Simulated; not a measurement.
The elements of this relaxed trial crystal are hidden behind letters.

```
lattice vectors (Å)
   4.0770    0.0000    0.0000
   0.0000    4.0770    0.0000
   0.0000    0.0000    8.6387
fractional positions
X 0.5000 0.0000 0.0000
X 0.5000 0.0000 0.3299
X 0.5000 0.0000 0.6701
X 0.0000 0.5000 0.0000
X 0.0000 0.5000 0.3299
X 0.0000 0.5000 0.6701
Z 0.5000 0.5000 0.1625
Z 0.5000 0.5000 0.8375
Z 0.0000 0.0000 0.1636
Z 0.0000 0.0000 0.5000
Z 0.0000 0.0000 0.8364
Q 0.5000 0.5000 0.5000
```

These are results of DFT PBE, scalar-relativistic, plane waves, PAW, not measurements. Plane waves to 420 eV, a 10×10×6 mesh through Γ for the 12-atom cell and 0.10 eV Gaussian smearing; no spin polarisation.

- Space group: P4/mmm (No. 123)
- Conventional cell: a = 4.077 Å, c = 8.639 Å
- Volume per atom: 11.97 Å³
- Density: 6.45 g/cm³
- Energy over the elements: −0.61 eV/atom
- Gap on the 10×10×6 mesh of the 12-atom cell: 0 eV (a metal)

Energies are uncorrected and count from the elements' standard states at the same level.

Question: X is a p-block element of period 3, Z is a d-block element of period 4 and Q is a d-block element of period 5. Which elements are they?

Answer: X = Al, Z = Co, Q = Ru, so the formula is Al6Co5Ru. Density times volume gives a mean mass of 6.45 × 11.97/1.6605 = 46.5 u per atom, and this set has 46.5 u. Al on a site of symmetry mmm is surrounded by 8 Co at 2.48 Å and 6 Al at 2.85–2.88 Å; around Co on a site of symmetry 4mm lie 8 Al at 2.48–2.50 Å, 5 Co at 2.81–2.88 Å and 1 Ru at 2.92 Å; Ru is surrounded by 8 Al at 2.51 Å and 6 Co at 2.88–2.92 Å; 3 more sites not described. Other sets within the hints have nearly the same mass, so mass alone doesn't settle it; this one was computed.

Trial moments died out on the coarse mesh, so the last step has no spin; another magnetic start might hold. Symmetry constrained the relaxation, so the result can be a saddle point.

Wall-clock times with 12 atoms in the input, where recorded: PBE single point, 49 s; PBE cell relaxation (2 runs), 2.3 to 2.5 min each. They ran on 4 threads of Intel Xeon at 2.5 GHz (Skylake/Cascade Lake). Launch command: `dft run input.yaml --threads 4 --pin off --max-ram 8192MiB --backend cpu --events-out ev --progress --plain --runs-dir out`. This isn't a like-for-like benchmark. The hosts were shared with other jobs. The program was a development build.
